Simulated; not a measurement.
## A sheet of AlPF$_{2}$ under strain

A free-standing layer, 4 atoms in a cell of 3.973 × 3.973 Å at 120° (chair type), 4.04 Å between its outer nuclei, built from a prototype, its stability not tested in these runs. The program: PBE+D3(BJ), PAW, 420 eV, 9×9×1 mesh. It is strained by x per cent equally along both axes, atoms relaxed; y is the tensile stress along x per length. The small cell can't ripple, as a free sheet would under compression.

| x (%) | y (N/m) |
| --- | --- |
| -4.0 | -2.61 |
| -2.0 | ? |
| 0.0 | 0.00 |
| 2.0 | 1.06 |
| 4.0 | 1.94 |
| 7.0 | 2.97 |

Fit y = c1 x + c2 x² to the other rows, give the stiffness, and predict the missing row.

Least squares on the rows shown. y = 0.5694 x − 0.02076 x². The stiffness C11 + C12 is 100 c1 = 57 N/m, and the parabola would peak at x = 14 %, far outside the rows, so that is no strength. At x = -2.0 the fit asked for gives -1.22 N/m. The run gave -1.22 N/m, the same to the digits shown.

Wall time of the runs with 4 atoms in the input, where recorded: PBE+D3(BJ) cell relaxation, 57 s; PBE+D3(BJ) relaxation (5 runs), 83 s to 1.9 min each. They ran on one thread (processor not recorded). Each time covers all that its run computed. The program was a development build.
